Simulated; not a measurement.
Input

```yaml
crystal:
  lattice:
    - [-2.2559159725, 2.6251292803, 1.3800554129]
    - [2.6251292803, -2.2559159725, 1.3800554129]
    - [2.6305298682, 2.6305298682, -0.7038405633]
  atoms:
    - { symbol: Pt, position: [0.0147521974, 0.9852478026, 1.0] }
    - { symbol: Pt, position: [0.7352478026, 0.2647521974, 0.5] }
hamiltonian:
  xc: r2scan
  pseudopotentials:
    kind: paw
    paw:
      Pt: "pseudopotentials/Pt.paw"
basis:
  ecutwfc: 500
  fft_grid_basis: typed
kpoints:
  mp_grid: { grid: [14, 14, 10], shift: [0, 0, 0] }
magnetization:
  spin_polarized: false
scf:
  occupations: { method: fermi_dirac, width: 0.1 }
  lower_state_search: "off"
output:
  stress: true
```

Output

```
Warning: 4 symmetry operations that the atoms keep within the bar at which the run's group was sought (crystal.symmetry.tolerance 1.0e-5, or twice it) were not taken beside the 4 unitary ones that the detection took (of a slab, those that keep its plane). If the more symmetric cell is meant, write the vectors of crystal.lattice to more decimals, or, with the positions in fractional coordinates, give it by lengths and angles (which lays the cell in the standard orientation, to which the deck's other Cartesian keys then refer), with the lengths that are meant to be equal typed equal, the angles likewise, and each angle that the symmetry fixes typed at its exact value (of a frozen-density pass: in the run whose state it reads). The detection then takes those 4 too, where the atoms keep them as a group. The lattice (crystal.lattice as typed, or as saved on a frozen-density pass laid at its state's geometry) misses each of them by more than the tolerance, the farthest off changing a squared length by the fraction 4.2e-5. The run does not impose them: its cell is that one, or, where this deck is also told that its lattice was moved onto its group, that cell laid onto the operations that were taken. If the cell is strained on purpose, what lies past the tolerance is rightly left out.
Engine: dft, x86_64-unknown-linux-gnu
Pseudopotentials: kind: paw
Pseudopotential: Pt, paw, valence charge 18, recommended cutoff 500 eV (meta_gga) 
Functional definition: r2SCAN
  parameter k0 = 0.174
  parameter k1 = 0.065
  parameter a1 = 4.9479
  exchange = r2scan_x(k0 = k0, k1 = k1, a1 = a1)
  correlation = r2scan_c
Crystal: 2 atoms, lattice volume = 36.708 Å³
Basis set: ecut = 500 eV, 929 PW (Γ), exchange–correlation on 120×120×120 points (64 copies of the dense FFT grid, shifted against one another)
Bands: 22, of which v1, the nominal top of the filled ones, is band 18 counted from 1 (17 counted from 0)
Symmetry: 4 space group operations
Space group: C2/c (ITA 15), of the structure as read, at distance tolerance 3.3e-5 Å
k-points: 534 of 1960
Non-local potential: Pt, projectors of the file, l = 0: 3, l = 1: 2, l = 2: 2, l = 3: 1
PAW form: soft (Blöchl's): semilocal exchange-correlation on the pseudo side does not see the compensation charge
PAW frozen core: Pt, regenerated for the run's functional (the file was generated under x = pbe(κ = 0.804, μ = 0.2195149727645171), c = pbe(β = 0.06672455060314922))
PAW one-centre angular grid: Pt, 590 points (default); XC on 160 Gauss nodes
Initial density: superposition of atomic densities (neutral atoms: chi_scale 0, normalization atom), corrected by the library's trained network
Initial wavefunctions: pseudopotential atomic-orbital guess
Functional: x = r2scan, c = r2scan; τ floored in thin density (d = 2e-4 eV/Å³)
SCF iter   1: F=-25073.053065 eV  HF=-25073.064585 eV  |F-HF|=1.15e-2  |Δ(HF+E_count)|=         —  Δρ=1.50e-2  dr2=6.50e-2  dr2_τ=3.11e-2  ethr=1.77e-3  ⟨swp⟩=5.2  Hψ=48740  notcnv=0
SCF iter   2: F=-25073.083759 eV  HF=-25073.083244 eV  |F-HF|=5.14e-4  |Δ(HF+E_count)|=   1.87e-2  Δρ=7.03e-3  dr2=1.03e-2  dr2_τ=1.81e-3  ethr=1.81e-4  ⟨swp⟩=2.4  Hψ=23515  notcnv=0
SCF iter   3: F=-25073.086073 eV  HF=-25073.085788 eV  |F-HF|=2.85e-4  |Δ(HF+E_count)|=   2.54e-3  Δρ=2.56e-3  dr2=1.66e-3  dr2_τ=5.68e-5  ethr=2.87e-5  ⟨swp⟩=2.2  Hψ=19349  notcnv=0
SCF iter   4: F=-25073.086334 eV  HF=-25073.086308 eV  |F-HF|=2.60e-5  |Δ(HF+E_count)|=   5.20e-4  Δρ=6.02e-4  dr2=7.76e-5  dr2_τ=8.09e-6  ethr=4.61e-6  ⟨swp⟩=2.0  Hψ=18961  notcnv=0
SCF iter   5: F=-25073.086350 eV  HF=-25073.086351 eV  |F-HF|=6.09e-7  |Δ(HF+E_count)|=   4.30e-5  Δρ=1.24e-4  dr2=5.78e-6  dr2_τ=4.76e-7  ethr=2.16e-7  ⟨swp⟩=2.1  Hψ=17551  notcnv=0
SCF iter   6: F=-25073.086352 eV  HF=-25073.086352 eV  |F-HF|=1.86e-7  |Δ(HF+E_count)|=   1.28e-6  Δρ=2.62e-5  dr2=1.14e-7  dr2_τ=2.34e-8  ethr=1.61e-8  ⟨swp⟩=2.0  Hψ=17065  notcnv=0
SCF iter   7: F=-25073.086352 eV  HF=-25073.086352 eV  |F-HF|=1.24e-8  |Δ(HF+E_count)|=   2.07e-7  Δρ=6.98e-6  dr2=1.36e-8  dr2_τ=6.83e-10  ethr=2.78e-10  ⟨swp⟩=4.0  Hψ=39139  notcnv=0
SCF 1 converged in 7 iterations: F = -25073.086352 eV  dr2 = 1.36e-8
SCF converged after 7 iterations
Free energy (F): -25073.086352 eV
Harris-Foulkes:  -25073.086352 eV  (|F-HF|=1.24e-8)
Internal energy: -25073.008351 eV  (E = F + TS)
E sigma→0 (E₀):  -25073.047352 eV
Entropy (-TS):   -0.078001 eV (-39.001 meV/atom)
Fermi energy:    17.800846 eV
--- Per-component energies (eV) ---
  E_band       = -466.749165
  E_kinetic    = 1269.078751
  E_local      = -3548.178875  (includes V_loc(G=0)·N_el)
  E_nonlocal   = 404.252331
  E_hartree    = 1315.496346
  E_xc         = -497.124262
  E_vxc        = -670.447842  (∫ρ·V_xc dr)
  E_paw        = -18959.531528  (= ΣΔE_a)
  E_vpaw       = -595.407127  (= ΣTr[D̂ρ^β])
  E_aug_tail   = 0.000306  (compensation charges beyond the density's cutoff)
  E_vtau       = 42.957354  (kinetic-family band-sum trace: ∫τ·v_τ [+ j·A + Jᵃ·Aᵃ] dr)
  E_ewald      = -5056.538432
  E_core_change = -0.462989  (= ΣΔE_core)
  E_smearing   = -0.078001  (= −TS)
  E_closure    = 0.000000  (closes the sum)
  Σ components = -25073.086352   (vs F -25073.086352, Δ=0.00e0)
--- Stress (GPa, compression-positive) ---
      -19.938739      -1.322153       0.112092
       -1.322153     -19.938739       0.112092
        0.112092       0.112092     -20.456555
  P = ⅓ Tr σ = -20.1113 GPa (-201.113 kbar)
```

Launched by

```sh
dft run input.yaml --threads 1 --pin off --max-ram 3584MiB --backend cpu --events-out ev --progress --plain --runs-dir out
```

On 1 thread of Intel(R) Xeon(R) Platinum 8259CL CPU @ 2.50GHz (Skylake/Cascade Lake) (shared host) this took about 61 s of wall time and 61 s of CPU time.
